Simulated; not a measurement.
Level of theory: DFT PBE, scalar-relativistic, plane waves, PAW, and for the lanthanide a 4f-in-core norm-conserving potential. All cells share a 690 eV cutoff and Γ-centred k meshes spaced at most about 0.3 Å⁻¹ (about 0.25 or finer for metals, 2π included). No spin polarisation.

Each guess is relaxed in cell and atoms at zero pressure, on a coarse mesh first where it starts far from rest and then on a converged one. The steps can't lower the symmetry of the start, but it can rise. Energies are static (0 K, no zero-point motion).

Two unrelaxed guesses for Sm3F2:

Guess 1.

Space group Pm-3m (No. 221). a = 4.847 Å, b = 4.847 Å, c = 4.847 Å, α = 90.00°, β = 90.00°, γ = 90.00°
```
atom  site  symmetry       x       y       z
  Sm    3d    4/mm.m  0.5000  0.0000  0.0000
   F    1b      m-3m  0.5000  0.5000  0.5000
   F    1a      m-3m  0.0000  0.0000  0.0000
```

Guess 2.

Space group P4mm (No. 99). a = 4.029 Å, b = 4.029 Å, c = 5.935 Å, α = 90.00°, β = 90.00°, γ = 90.00°
```csv
atom,site,symmetry,x,y,z
Sm,2c,2mm.,0.5000,0.0000,0.9935
Sm,1a,4mm,0.0000,0.0000,0.2721
F,1a,4mm,0.0000,0.0000,0.7211
F,1b,4mm,0.5000,0.5000,0.2898
```

Problem. Which guess leads to the lower structure, and by how much?

Solution. Guess 2 ends lower, by 0.52 eV/atom. Guess 1: Pm-3m at 22.8 Å³/atom → Pm-3m at 24.1 Å³/atom; Guess 2: P4mm at 19.3 Å³/atom → P4mm at 29.1 Å³/atom. Counting F atoms around Sm (those within 1.25 times the shortest such distance or 1.15 times the sum of covalent radii, 1.27 where that leaves under three; a plus sign parts nearer from farther groups; a slash parts the counts of unlike sites), the end of guess 1 has Sm 2 and the end of guess 2 has Sm 1/2+2. End of guess 1. Conventional cell: a = 4.937 Å. Sm has 2 F at 2.47 Å, 4 F at 3.49 Å and 8 Sm at 3.49 Å; around F on its first site lie 6 Sm at 2.47 Å; F on its second site is surrounded by 12 Sm at 3.49 Å. End of guess 2. Conventional cell: a = 4.644 Å, c = 6.738 Å. Sm on a site of symmetry 2mm has 2 F at 2.43 Å and 2 F at 2.86 Å; Sm on a site of symmetry 4mm has 1 F at 2.27 Å; F on its first site has 1 Sm at 2.27 Å; 1 more site not described.

Ends held by symmetry can be saddle points. In P4mm, Pm-3m an odd number of valence electrons (the lanthanide is held trivalent, its 4f shell in the core) allows no gap without spin; another valence of the lanthanide, a larger cell or a magnetic state could open one.

The lanthanide is trivalent by construction, without f bands, f moments or other valences.
